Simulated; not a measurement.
RbBiS2, a known structure type with other elements, at an estimated volume

```
CELL_PARAMETERS angstrom
4.23698 0.00000 0.00000
-2.11849 3.66933 0.00000
-2.11849 1.22311 7.62694
ATOMIC_POSITIONS crystal
Bi 0.50000 0.50000 0.50000
Rb 0.00000 0.00000 0.00000
S 0.23852 0.76148 0.71556
S 0.76148 0.23852 0.28444
```

Method: PBEsol, no spin polarisation; PAW, plane waves to 420 eV, 7×7×7 Γ-centred mesh, fermi-dirac occupations (width 0.1 eV), atoms fixed.

(1) Is the cell too large or too small?

(2) Where is the largest force?

(3) Metal or insulator? Give the gap.

(4) What is the character of the valence top and the conduction bottom?

(5) Describe some of the short contacts.

(6) How is the charge shared?

(7) Is it stable against the elements?

Origin: a known structure type with other elements, at an estimated volume, so it need not be a known compound. Caveats: no spin-orbit coupling, which can shift this gap by tenths of an eV.

Answers

(1) The pressure is -3.5 GPa (compression positive), so with the atoms held at these fractions the cell would first shrink.

(2) The largest is on S4 (and as large on other atoms): 0.80 eV/Å, components (0.00, 0.00, 0.80). It makes 56° with the line to a nearest neighbour, Bi1 at 2.95 Å.

(3) The gap is 1.35 eV, indirect (the least direct gap found is 1.54 eV).

(4) Within 0.7 eV of the edges, the states project mainly on S p (92 %) below the gap and on Bi p (64 %), S p (15 %) and S s (12 %) above it.

(5) Bi–S at 2.95 Å: least valence density 0.26 e/Å³ and ELF 0.35 there. Rb–S at 3.27 Å: least valence density 0.10 e/Å³ and ELF 0.06 there, a closed-shell (ionic or weak) contact. These are pseudo-fields; inside the PAW spheres they differ from the all-electron ones.

(6) Bader charges in e: Rb +0.77, Bi +1.23, S -1.00. In the mean Bi gives up most and S takes most.

(7) -0.77 eV an atom against the elements' usual phases (free molecules for gases, crystals otherwise, with no correction for O₂ or N₂), so it is bound against them; other compounds may still compete. Relaxing would lower it.

Run time: the run behind this (4 atoms in its input) took 27 s (wall time) on one thread (processor not recorded). The program was a development build.
